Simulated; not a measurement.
Gd vacancy in GdBPd3

Computed with a plane-wave PAW code (scalar-relativistic, PAW set soft_2): PBEsol, collinear spin, 420 eV cutoff, k-mesh 4×4×4 shifted by half a step.

The relaxed host crystal (no gap at this level of theory):

```
CELL_PARAMETERS angstrom
4.27622 0.00000 0.00000
0.00000 4.27622 0.00000
0.00000 0.00000 4.27622
ATOMIC_POSITIONS crystal
Gd 0.00000 0.00000 0.00000
Pd 0.00000 0.50000 0.50000
Pd 0.50000 0.00000 0.50000
Pd 0.50000 0.50000 0.00000
B 0.50000 0.50000 0.50000
```

Supercell of 20 atoms, rows of the matrix [[-1,1,1],[1,-1,1],[1,1,-1]] times the cell vectors; Gd vacancy at (0.000, 0.000, 0.000) in fractions of the cell above. Atoms are relaxed at the host's cell. The cell loses 1 of its 4 Gd, so this is a heavily defective crystal.

Problem. How does the lattice relax around the defect?

Solution. Nearest atoms to the empty Gd site: in the perfect crystal Pd 3.02 Å, Pd 3.02 Å, Pd 3.02 Å, Pd 3.02 Å, Pd 3.02 Å, Pd 3.02 Å, Pd 3.02 Å, Pd 3.02 Å; relaxed Pd 3.01 Å, Pd 3.01 Å, Pd 3.01 Å, Pd 3.01 Å, Pd 3.01 Å, Pd 3.01 Å, Pd 3.01 Å, Pd 3.01 Å.

| charge | moment of the cell (μB) | gap of the cell on the mesh (eV) |
| --- | --- | --- |
| 0 | 21.29 | 0.00 |

At charge 0 the unpaired electrons sit on atoms with moments (μB): 3 Gd of 6.93.

Formation energy of the neutral defect: 3.26 eV, taking atoms from and to the elements' standard states (no corrections for gases), so it belongs to those chemical potentials alone.

Relaxed cell at charge 0:

```
GdBPd3 V_Gd charge 0
1.0
    -4.2762    4.2762    4.2762
     4.2762   -4.2762    4.2762
     4.2762    4.2762   -4.2762
Gd Pd B
3 12 4
Direct
  0.5000 0.0000 0.5000
  0.5000 0.5000 0.0000
  0.0000 0.0000 0.0000
  0.4979 0.7489 0.7489
  0.0000 0.2511 0.7489
  0.0000 0.7489 0.2511
  0.5021 0.2511 0.2511
  0.2489 0.5000 0.2511
  0.7511 0.0021 0.2511
  0.7511 0.5000 0.7489
  0.2489 0.9979 0.7489
  0.2489 0.2511 0.5000
  0.7511 0.7489 0.5000
  0.7511 0.2511 0.0021
  0.2489 0.7489 0.9979
  0.5000 0.5000 0.5000
  0.0000 0.0000 0.5000
  0.0000 0.5000 0.0000
  0.5000 0.0000 0.0000
```

Caveats: Gd without a U keeps its half-filled shell, but its 4f levels lie too near the Fermi level; open f or d shells may hold a state above the lowest; small supercell, so energies and levels can be off by tenths of an eV; the atoms kept the symmetry of the start, so a distorted state could lie lower; the structure is a trial one, which the measured volume doesn't suit well.

Wall-clock times, where recorded: PBEsol cell relaxation (2 runs, 5 atoms), 6.9 to 7.5 s each; PBEsol single point (20 atoms), 15 s; PBEsol relaxation (19 atoms), 22 s. They ran on 8 threads of Arm Neoverse V2. Launch command: `dft run input.yaml --threads 8 --pin off --max-ram 14336MiB --backend cpu --events-out ev --progress --plain --runs-dir out`. The times give a sense of scale, and aren't a controlled comparison. The machines were shared with other jobs. The program was a development build.
